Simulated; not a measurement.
Elements on the sites of an ideal wurtzite lattice, at a guessed lattice constant:

```yaml
crystal:
  lattice:
    - [5.81756, 3.35877, 0.00000]
    - [0.00000, 6.71754, 6.28297]
    - [5.81756, -3.35877, 6.28297]
  atoms:
    - { symbol: N, position: [0.47767, 0.52233, 0.85567] }
    - { symbol: N, position: [0.89433, 0.77233, 0.10567] }
    - { symbol: N, position: [0.89433, 0.10567, 0.77233] }
    - { symbol: N, position: [0.39433, 0.60567, 0.27233] }
    - { symbol: N, position: [0.39433, 0.93900, 0.93900] }
    - { symbol: N, position: [0.39433, 0.27233, 0.60567] }
    - { symbol: O, position: [0.97767, 0.35567, 0.02233] }
    - { symbol: O, position: [0.97767, 0.68900, 0.68900] }
    - { symbol: O, position: [0.97767, 0.02233, 0.35567] }
    - { symbol: O, position: [0.47767, 0.85567, 0.52233] }
    - { symbol: O, position: [0.47767, 0.18900, 0.18900] }
    - { symbol: O, position: [0.89433, 0.43900, 0.43900] }
    - { symbol: Zr, position: [0.16667, 0.16667, 0.83333] }
    - { symbol: Zr, position: [0.16667, 0.50000, 0.50000] }
    - { symbol: Zr, position: [0.16667, 0.83333, 0.16667] }
    - { symbol: Zr, position: [0.66667, 0.33333, 0.66667] }
    - { symbol: Zr, position: [0.66667, 0.66667, 0.33333] }
    - { symbol: Zr, position: [0.66667, 0.00000, 0.00000] }
    - { symbol: Zr, position: [0.08333, 0.25000, 0.25000] }
    - { symbol: Zr, position: [0.08333, 0.58333, 0.91667] }
    - { symbol: Zr, position: [0.58333, 0.41667, 0.08333] }
    - { symbol: Zr, position: [0.58333, 0.75000, 0.75000] }
    - { symbol: Sn, position: [0.08333, 0.91667, 0.58333] }
    - { symbol: Sn, position: [0.58333, 0.08333, 0.41667] }
```

Cell and atoms were relaxed without symmetry on coarser meshes and computed once more. All numbers below come from DFT PBE, scalar-relativistic, plane waves, PAW.

Settings: cutoff 420 eV, Γ-centred mesh 7×4×5 on the computed 24-atom cell, Gaussian smearing of 0.10 eV; no spin polarisation.

The relaxation ran on 2×2×2 (shifted) and then 4×3×3 k points with a smearing of 0.1 eV, from sites shaken by 0.02 Å.

Q: What does the relaxation give?

A: A volume of 15.33 Å³/atom and no gap on the mesh. It lies 1.89 eV/atom below the elements' standard states (static lattices, no corrections for gases). The atoms leave their sites by 0.85 Å (root mean square) and 1.83 Å at most, and the cell stretches by up to 3.3 % at fixed volume, so the lattice hasn't survived.

```
N O Zr Sn
1.0
     5.27597    3.03437   -0.19251
    -0.15375    5.97727    5.58997
     5.15294   -3.17814    5.65129
N O Zr Sn
6 6 10 2
Direct
  0.41243 0.59988 0.92145
  0.90279 0.76743 0.09608
  0.81917 0.23550 0.87771
  0.40680 0.59783 0.26131
  0.45154 0.93462 0.92306
  0.33607 0.37115 0.73902
  0.90140 0.43901 0.07806
  0.89256 0.55400 0.70382
  0.00981 0.06585 0.14419
  0.53780 0.62043 0.54895
  0.36555 0.22823 0.07633
  0.98367 0.42298 0.40477
  0.18969 0.17521 0.88346
  0.24193 0.48555 0.50650
  0.22737 0.79982 0.11309
  0.70992 0.36644 0.66263
  0.72689 0.61494 0.29054
  0.71668 0.00203 0.98811
  0.10087 0.18562 0.29967
  0.08097 0.60150 0.87630
  0.56684 0.39817 0.07673
  0.58809 0.77671 0.71882
  0.03967 0.93657 0.61236
  0.51988 0.08819 0.45786
```

Cost: 2 runs of about 14 core-minutes in all (earlier runs that led there not counted), on AMD EPYC 9R45 (Zen 5) (shared hosts).